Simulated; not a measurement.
The elements of this relaxed trial crystal are hidden behind letters.

```
lattice vectors (Å)
   4.1055    0.0000    0.0000
  -2.0528    3.5555    0.0000
   0.0000    0.0000    5.1316
fractional positions
X 0.6667 0.3333 0.8497
X 0.3333 0.6667 0.1503
Z 0.6667 0.3333 0.3655
Z 0.3333 0.6667 0.6345
Z 0.0000 0.0000 0.0000
```

All numbers below come from an electronic-structure code, DFT PBE, scalar-relativistic, plane waves, PAW. Cutoff 420 eV, Γ-centred 12×12×8 mesh (5-atom cell), Gaussian smearing of 0.10 eV, no spin polarisation.

```
Space group                                : P-3m1 (No. 164)
Conventional cell                          : a = 4.106 Å, c = 5.132 Å
Volume per atom                            : 14.98 Å³
Density                                    : 7.92 g/cm³
Formation energy                           : +0.03 eV/atom
Gap on the 12×12×8 mesh of the 5-atom cell : 0 eV (a metal)
```

Energies are uncorrected and count from the elements' standard states at the same level.

Problem. X is a p-block element of period 3 and Z is a d-block element of period 5. Which elements are they?

Solution. X = Al, Z = Ru, so the formula is Al2Ru3. Density times volume gives a mean mass of 7.92 × 14.98/1.6605 = 71.4 u per atom, and this set has 71.4 u. Al is surrounded by 8 Ru at 2.48–2.65 Å and 3 Al at 2.83 Å; around Ru on a site of symmetry 3m lie 5 Al at 2.48–2.65 Å, 3 Ru at 2.74 Å and 3 Ru at 3.02 Å; Ru on a site of symmetry -3m is surrounded by 6 Al at 2.49 Å and 6 Ru at 3.02 Å. Other sets within the hints have nearly the same mass, so mass alone doesn't settle it; this one was computed.

A structure relaxed within its symmetry needn't be a true minimum. Another cell of Al2Ru3 relaxed alike but with spin, in P-4m2, lies 166 meV/atom lower, so this cell isn't the stable form at this level.

Wall-clock times with 5 atoms in the input, where recorded: PBE single point (2 runs), 2.9 to 19 s each; PBE cell relaxation (3 runs), 33 s to 6.7 min each. They ran on one thread of Arm Neoverse V1. Launch command: `dft run input.yaml --threads 1 --pin off --max-ram 2560MiB --backend cpu --events-out ev --progress --plain --runs-dir out`. The times give a sense of scale, and aren't a controlled comparison. The hosts were shared with other jobs. The program was a development build.
